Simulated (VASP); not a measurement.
# KPbI3 (strained cubic perovskite): a PBE single-point calculation in VASP

INCAR

```
ISMEAR = -1
LCHARG = .FALSE.
EDIFF = 1E-7
NELM = 120
PREC = Accurate
NBANDS = 30
GGA = PE
ISIF = 2
LASPH = .TRUE.
IBRION = -1
ENCUT = 520
SIGMA = 0.02
LWAVE = .FALSE.
NSW = 0
LREAL = .FALSE.
```

KPOINTS

```
KPOINTS created by Atomic Simulation Environment
0
Gamma
4 4 4
0 0 0
```

KPOINTS_OPT

```
special points
4
Reciprocal
0.0000000000 0.0000000000 0.0000000000 1
0.0000000000 0.5000000000 0.0000000000 1
0.5000000000 0.5000000000 0.0000000000 1
0.5000000000 0.5000000000 0.5000000000 1
```

POSCAR

```
K  Pb I
 1.0000000000000000
     6.5807945756999997    0.0000000000000000    0.0000000000000000
     0.0000000000000000    6.5807945756999997    0.0000000000000000
     0.0000000000000000    0.0000000000000000    6.5807945756999997
 K   Pb  I
   1   1   3
Cartesian
  0.0000000000000000  0.0000000000000000  0.0000000000000000
  3.2903972878499994  3.2903972878499994  3.2903972878499994
  3.2903972878499994  3.2903972878499994  0.0000000000000000
  3.2903972878499994  0.0000000000000000  3.2903972878499994
  0.0000000000000000  3.2903972878499994  3.2903972878499994
```

VASP ran with the recommended PBE PAW datasets (44 valence electrons in the cell).

Command

```
mpirun -np 1 vasp_std
```

OSZICAR

```
N       E                     dE             d eps       ncg     rms          rms(c)
DAV:   1     0.352781590051E+03    0.35278E+03   -0.17462E+04   600   0.123E+03
DAV:   2     0.196397167705E+02   -0.33314E+03   -0.32467E+03   800   0.291E+02
DAV:   3    -0.123853607183E+02   -0.32025E+02   -0.31869E+02   702   0.953E+01
DAV:   4    -0.141715238020E+02   -0.17862E+01   -0.17827E+01  1040   0.281E+01
DAV:   5    -0.142022304677E+02   -0.30707E-01   -0.30699E-01   816   0.272E+00    0.331E+00
DAV:   6    -0.136554350251E+02    0.54680E+00   -0.68252E-01   782   0.469E+00    0.205E+00
DAV:   7    -0.135667365324E+02    0.88698E-01   -0.42237E-01   826   0.268E+00    0.125E+00
DAV:   8    -0.135694309874E+02   -0.26945E-02   -0.79298E-02   706   0.217E+00    0.481E-01
DAV:   9    -0.135652355693E+02    0.41954E-02   -0.99610E-03   854   0.759E-01    0.206E-01
DAV:  10    -0.135649846100E+02    0.25096E-03   -0.31401E-03   772   0.301E-01    0.703E-02
DAV:  11    -0.135649653978E+02    0.19212E-04   -0.49709E-04   866   0.102E-01    0.377E-02
DAV:  12    -0.135649742493E+02   -0.88514E-05   -0.42182E-05   868   0.371E-02    0.117E-02
DAV:  13    -0.135649784843E+02   -0.42350E-05   -0.62421E-06   776   0.125E-02    0.427E-03
DAV:  14    -0.135649791846E+02   -0.70032E-06   -0.82603E-07   718   0.501E-03    0.146E-03
DAV:  15    -0.135649792397E+02   -0.55098E-07   -0.10076E-07   544   0.178E-03
   1 F= -.13564979E+02 E0= -.13564979E+02  d E =-.531064E-11
       N       E                     dE             ncg
DAV:   1     0.617675004399E+03   -0.30519E+04      240
DAV:   2    -0.671960811126E+03   -0.12896E+04      312
DAV:   3    -0.801334948138E+03   -0.12937E+03      312
DAV:   4    -0.808441487832E+03   -0.71065E+01      416
DAV:   5    -0.808572920223E+03   -0.13143E+00      332
DAV:   6    -0.808577252833E+03   -0.43326E-02      384
DAV:   7    -0.808577440545E+03   -0.18771E-03      354
DAV:   8    -0.808577451120E+03   -0.10575E-04      400
DAV:   9    -0.808577451617E+03   -0.49721E-06      314
DAV:  10    -0.808577451646E+03   -0.29609E-07      256
```

From OUTCAR

```
k-points           NKPTS =     10   k-points in BZ     NKDIM =     10   number of bands    NBANDS=     30

   NELECT =      44.0000    total number of electrons

   dimension x,y,z NGX =    50 NGY =   50 NGZ =   50
   dimension x,y,z NGXF=   100 NGYF=  100 NGZF=  100

  energy-cutoff  :      520.00
  volume of cell :      284.99
      direct lattice vectors                 reciprocal lattice vectors
     6.580794576  0.000000000  0.000000000     0.151957334  0.000000000  0.000000000
     0.000000000  6.580794576  0.000000000     0.000000000  0.151957334  0.000000000
     0.000000000  0.000000000  6.580794576     0.000000000  0.000000000  0.151957334

 k-points in reciprocal lattice and weights: KPOINTS created by Atomic Simulation Env
   0.00000000  0.00000000  0.00000000       0.016
   0.25000000  0.00000000  0.00000000       0.094
   0.50000000  0.00000000  0.00000000       0.047
   0.25000000  0.25000000  0.00000000       0.188
   0.50000000  0.25000000  0.00000000       0.188
   0.50000000  0.50000000  0.00000000       0.047
   0.25000000  0.25000000  0.25000000       0.125
   0.50000000  0.25000000  0.25000000       0.188
   ...

 E-fermi :   0.5536

 k-point     1 :       0.0000    0.0000    0.0000
  band No.  band energies     occupation
      1     -30.5088      2.00000
      2     -16.4075      2.00000
      3     -16.4075      2.00000
      4     -16.3786      2.00000
      5     -16.3786      2.00000
      6     -16.3786      2.00000
      7     -13.9496      2.00000
      8     -13.9496      2.00000
      9     -13.9496      2.00000
     10     -11.3910      2.00000
     11     -10.8438      2.00000
     12     -10.8438      2.00000
     13      -6.6643      2.00000
     14      -2.6405      2.00000
     15      -2.6405      2.00000
     16      -2.6405      2.00000
     17      -0.6724      2.00000
     18      -0.6724      2.00000
     19      -0.6724      2.00000
     20      -0.6268      2.00000
     21      -0.6268      2.00000
     22      -0.6268      2.00000
     23       3.0145      0.00000
     24       5.1865      0.00000
     25       5.1865      0.00000
     26       5.3369      0.00000
     27       5.3369      0.00000
     28       5.3374      0.00000
     29       5.5018      0.00000
     30       5.5018      0.00000

 k-point     2 :       0.2500    0.0000    0.0000
  band No.  band energies     occupation
      1     -30.5088      2.00000
      2     -16.4075      2.00000
      3     -16.4046      2.00000
      4     -16.3788      2.00000
      5     -16.3788      2.00000
      6     -16.3786      2.00000
      7     -13.9500      2.00000
      8     -13.9496      2.00000
      9     -13.9496      2.00000
     10     -11.3280      2.00000
     11     -10.9069      2.00000
     12     -10.8431      2.00000
     13      -6.8729      2.00000
     14      -2.5908      2.00000
     15      -2.5908      2.00000
     16      -1.9725      2.00000
     17      -0.7567      2.00000
     18      -0.7567      2.00000
     19      -0.7172      2.00000
     20      -0.6748      2.00000
     21      -0.6453      2.00000
     22      -0.6453      2.00000
     23       3.4361      0.00000
     24       3.8592      0.00000
     25       5.1325      0.00000
     26       5.1325      0.00000
     27       5.2005      0.00000
     28       5.5703      0.00000
     29       5.6778      0.00000
     30       5.9280      0.00000

 k-point     3 :       0.5000    0.0000    0.0000
  band No.  band energies     occupation
      1     -30.5088      2.00000
      2     -16.4075      2.00000
      3     -16.4018      2.00000
      4     -16.3789      2.00000
      5     -16.3789      2.00000
      6     -16.3787      2.00000
      7     -13.9504      2.00000
      8     -13.9496      2.00000
      9     -13.9496      2.00000
     10     -11.2317      2.00000
     11     -11.0038      2.00000
     12     -10.8424      2.00000
     13      -7.0494      2.00000
     14      -2.5363      2.00000
     15      -2.5363      2.00000
     16      -1.2678      2.00000
     17      -0.8599      2.00000
     18      -0.8599      2.00000
     19      -0.7603      2.00000
     20      -0.6479      2.00000
     21      -0.6479      2.00000
     22      -0.5202      2.00000
     23       2.4378      0.00000
     24       4.2163      0.00000
     25       4.6815      0.00000
     26       5.0653      0.00000
     27       5.0653      0.00000
     28       6.0928      0.00000
     29       6.1487      0.00000
     30       6.2321      0.00000

 k-point     4 :       0.2500    0.2500    0.0000
  band No.  band energies     occupation
      1     -30.5088      2.00000
      2     -16.4061      2.00000
      3     -16.4032      2.00000
      4     -16.3789      2.00000
      5     -16.3788      2.00000
      6     -16.3788      2.00000
      7     -13.9500      2.00000
      8     -13.9499      2.00000
      9     -13.9496      2.00000
     10     -11.2678      2.00000
     11     -10.9242      2.00000
     12     -10.8802      2.00000
     13      -7.0774      2.00000
     14      -2.5394      2.00000
     15      -2.0054      2.00000
     16      -1.8368      2.00000
     17      -1.0473      2.00000
     18      -0.7687      2.00000
     19      -0.7356      2.00000
     20      -0.7027      2.00000
     21      -0.6578      2.00000
     22      -0.4851      2.00000
     23       3.6673      0.00000
     24       3.7234      0.00000
     25       3.8541      0.00000
     26       4.9750      0.00000
     27       5.4881      0.00000
     28       5.6609      0.00000
     29       5.8439      0.00000
     30       5.9192      0.00000

 k-point     5 :       0.5000    0.2500    0.0000
  band No.  band energies     occupation
      1     -30.5088      2.00000
      2     -16.4057      2.00000
      3     -16.4007      2.00000
      4     -16.3790      2.00000
      5     -16.3789      2.00000
      6     -16.3788      2.00000
      7     -13.9503      2.00000
      8     -13.9499      2.00000
      9     -13.9495      2.00000
     10     -11.1721      2.00000
     11     -11.0025      2.00000
     12     -10.8921      2.00000
     13      -7.2535      2.00000
     14      -2.4827      2.00000
     15      -1.8576      2.00000
     16      -1.3820      2.00000
     17      -0.9967      2.00000
     18      -0.8591      2.00000
     19      -0.7510      2.00000
     20      -0.7180      2.00000
     21      -0.4548      2.00000
     22      -0.4447      2.00000
     23       2.3069      0.00000
     24       3.6212      0.00000
     25       4.3321      0.00000
     26       4.8988      0.00000
     27       5.0854      0.00000
     28       5.8568      0.00000
     29       5.9312      0.00000
     30       6.2596      0.00000

 k-point     6 :       0.5000    0.5000    0.0000
  band No.  band energies     occupation
      1     -30.5088      2.00000
      2     -16.4046      2.00000
      3     -16.3989      2.00000
      4     -16.3791      2.00000
      5     -16.3789      2.00000
      6     -16.3789      2.00000
      7     -13.9502      2.00000
      8     -13.9502      2.00000
      9     -13.9495      2.00000
     10     -11.0529      2.00000
     11     -11.0012      2.00000
     12     -11.0012      2.00000
     13      -7.4316      2.00000
     14      -2.4232      2.00000
     15      -1.4846      2.00000
     16      -1.0101      2.00000
     17      -1.0101      2.00000
     18      -0.8584      2.00000
     19      -0.8584      2.00000
     20      -0.8516      2.00000
     21      -0.2542      2.00000
     22      -0.1966      2.00000
     23       2.1590      0.00000
     24       2.1590      0.00000
     25       4.4661      0.00000
     26       4.8015      0.00000
     27       5.6789      0.00000
     28       5.6789      0.00000
     29       5.8046      0.00000
     30       6.1409      0.00000

 k-point     7 :       0.2500    0.2500    0.2500
  band No.  band energies     occupation
      1     -30.5088      2.00000
      2     -16.4032      2.00000
      3     -16.4032      2.00000
      4     -16.3789      2.00000
      5     -16.3789      2.00000
      6     -16.3789      2.00000
      7     -13.9500      2.00000
      8     -13.9498      2.00000
      9     -13.9498      2.00000
     10     -11.2129      2.00000
     11     -10.9236      2.00000
     12     -10.9236      2.00000
     13      -7.2805      2.00000
     14      -1.9458      2.00000
     15      -1.9458      2.00000
     16      -1.7183      2.00000
     17      -1.0738      2.00000
     18      -1.0738      2.00000
     19      -0.8990      2.00000
     20      -0.4904      2.00000
     21      -0.4904      2.00000
     22      -0.4719      2.00000
     23       3.5803      0.00000
     24       3.5932      0.00000
     25       3.5932      0.00000
     26       4.0151      0.00000
     27       5.4023      0.00000
     28       5.7405      0.00000
     29       5.7405      0.00000
     30       6.3836      0.00000

 ...

  Total       -2.0245227     -2.0245227     -2.0245227      0.0000000     -0.0000000      0.0000000
  in kB      -11.3814664    -11.3814664    -11.3814664      0.0000000     -0.0000000      0.0000000
  external PRESSURE =     -11.3814664 kB  Pullay stress =       0.0000000 kB

 POSITION                                       TOTAL-FORCE (eV/Angst)
 -----------------------------------------------------------------------------------
      0.00000      0.00000      0.00000         0.000000      0.000000      0.000000
      3.29040      3.29040      3.29040         0.000000      0.000000      0.000000
      3.29040      3.29040      0.00000         0.000000      0.000000      0.000000
      3.29040      0.00000      3.29040         0.000000      0.000000      0.000000
      0.00000      3.29040      3.29040         0.000000      0.000000      0.000000
 -----------------------------------------------------------------------------------
    total drift:                                0.000000     -0.000000      0.000000

  FREE ENERGIE OF THE ION-ELECTRON SYSTEM (eV)
  ---------------------------------------------------
  free  energy   TOTEN  =       -13.5649792397 eV

  energy  without entropy=      -13.5649792397  energy(sigma->0) =      -13.56497924
```

- gap between bands v and c: 1.68 eV
- least direct gap: 1.68 eV
- pressure: -1.1 GPa

Band v is the last that the valence electrons fill when counted band by band, and c is the next.

The run took about 2.1 min on one core of a shared host (Intel Xeon Platinum 8488C) and held 0.45 GiB at most.
